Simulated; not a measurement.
This is a relaxation of cell and atoms with a plane-wave code on ZrS2 on the sites of MoS2 (No. 164); the level of theory is r2SCAN+rVV10. The starting cell comes from a relaxation with PBEsol.

```yaml
crystal:
  lattice:
    - [3.5284476366, 3.5e-09, 0.0]
    - [-1.7642238213, 3.0557252874, 0.0]
    - [0.0, 0.0, 12.3931318801]
  atoms:
    - { symbol: Zr, position: [0.6666666667, 0.3333333333, 0.2500537134] }
    - { symbol: Zr, position: [0.3333333333, 0.6666666667, 0.7499462866] }
    - { symbol: S, position: [0.3333333333, 0.6666666667, 0.3762895343] }
    - { symbol: S, position: [0.6666666667, 0.3333333333, 0.8761869415] }
    - { symbol: S, position: [0.3333333333, 0.6666666667, 0.1238130585] }
    - { symbol: S, position: [0.6666666667, 0.3333333333, 0.6237104657] }
kpoints:
  mp_grid: { grid: [12, 12, 2] }
hamiltonian:
  xc: r2scan
  dispersion: rvv10
scf:
  occupations: { method: fermi_dirac, width: 0.03 }
relax:
  f_tol: 0.01
  cell: {}
  max_steps: 120
```

The trajectory has 5 recorded frames, each with fractional positions and then forces in eV/Å along x, y and z. The last, and any step after a large change of cell, is solved on a basis re-selected at its cell; pressure is positive in compression.

Step 1: energy 0.0 meV/atom from step 1, largest force component 0.136 eV/Å, pressure +2.11 GPa; a = 3.528 Å, b = 3.528 Å, c = 12.393 Å, α = 90.00°, β = 90.00°, γ = 120.00°
```
Zr 0.6667 0.3333 0.2501     0.000   0.000  -0.001
Zr 0.3333 0.6667 0.7499     0.000   0.000   0.001
S  0.3333 0.6667 0.3763     0.000   0.000   0.136
S  0.6667 0.3333 0.8762     0.000   0.000   0.136
S  0.3333 0.6667 0.1238     0.000   0.000  -0.136
S  0.6667 0.3333 0.6237     0.000   0.000  -0.136
```

Step 2 (rejected): energy +9.1 meV/atom from step 1, largest force component 0.300 eV/Å, pressure -1.60 GPa; a = 3.635 Å, b = 3.635 Å, c = 12.450 Å, α = 90.00°, β = 90.00°, γ = 120.00°
```
Zr 0.6667 0.3333 0.2498     0.000   0.000   0.001
Zr 0.3333 0.6667 0.7502     0.000   0.000  -0.001
S  0.3333 0.6667 0.3726     0.000   0.000   0.300
S  0.6667 0.3333 0.8731     0.000   0.000   0.297
S  0.3333 0.6667 0.1269     0.000   0.000  -0.297
S  0.6667 0.3333 0.6274     0.000   0.000  -0.300
```

Step 3: energy -3.6 meV/atom from step 1, largest force component 0.004 eV/Å, pressure -0.03 GPa; a = 3.569 Å, b = 3.569 Å, c = 12.385 Å, α = 90.00°, β = 90.00°, γ = 120.00°
```
Zr 0.6667 0.3333 0.2500     0.000   0.000   0.000
Zr 0.3333 0.6667 0.7500     0.000   0.000   0.000
S  0.3333 0.6667 0.3762     0.000   0.000   0.004
S  0.6667 0.3333 0.8761     0.000   0.000   0.004
S  0.3333 0.6667 0.1239     0.000   0.000  -0.004
S  0.6667 0.3333 0.6238     0.000   0.000  -0.004
```

Step 4: energy -3.7 meV/atom from step 1, largest force component 0.005 eV/Å, pressure +0.01 GPa; a = 3.567 Å, b = 3.567 Å, c = 12.412 Å, α = 90.00°, β = 90.00°, γ = 120.00°
```
Zr 0.6667 0.3333 0.2499     0.000   0.000   0.000
Zr 0.3333 0.6667 0.7501     0.000   0.000   0.000
S  0.3333 0.6667 0.3759     0.000   0.000   0.005
S  0.6667 0.3333 0.8760     0.000   0.000   0.003
S  0.3333 0.6667 0.1240     0.000   0.000  -0.003
S  0.6667 0.3333 0.6241     0.000   0.000  -0.005
```

Step 5: energy -3.8 meV/atom from step 1, largest force component 0.005 eV/Å, pressure +0.02 GPa; a = 3.567 Å, b = 3.567 Å, c = 12.412 Å, α = 90.00°, β = 90.00°, γ = 120.00°
```
Zr 0.6667 0.3333 0.2499     0.000   0.000   0.000
Zr 0.3333 0.6667 0.7501     0.000   0.000   0.000
S  0.3333 0.6667 0.3759     0.000   0.000   0.005
S  0.6667 0.3333 0.8760     0.000   0.000   0.003
S  0.3333 0.6667 0.1240     0.000   0.000  -0.003
S  0.6667 0.3333 0.6241     0.000   0.000  -0.005
```

In 4 steps the volume changed by +2.3 %; between the first SCF and the last, each on a basis chosen for its cell, the energy fell by 3.8 meV an atom. Final cell: space group P6_3/mmc (No. 194), hexagonal; conventional cell a = 3.567 Å, c = 12.412 Å, 22.79 Å³ an atom. Around Zr lie 6 S at 2.59 Å; around S lie 3 Zr at 2.59 Å.

Run as `dft run input.yaml --threads 2 --pin off --max-ram 2211MiB --backend cpu --events-out ev --progress --plain --runs-dir out`.

Q: What wall time did it need on 2 threads of Arm Neoverse V2, with other jobs on the host, and how much host memory at the peak?

A: About 70 s, with a peak of 0.92 GiB.

The cell comes from a prototype generator: it can be a known phase or a hypothetical one. Spin polarisation is off.
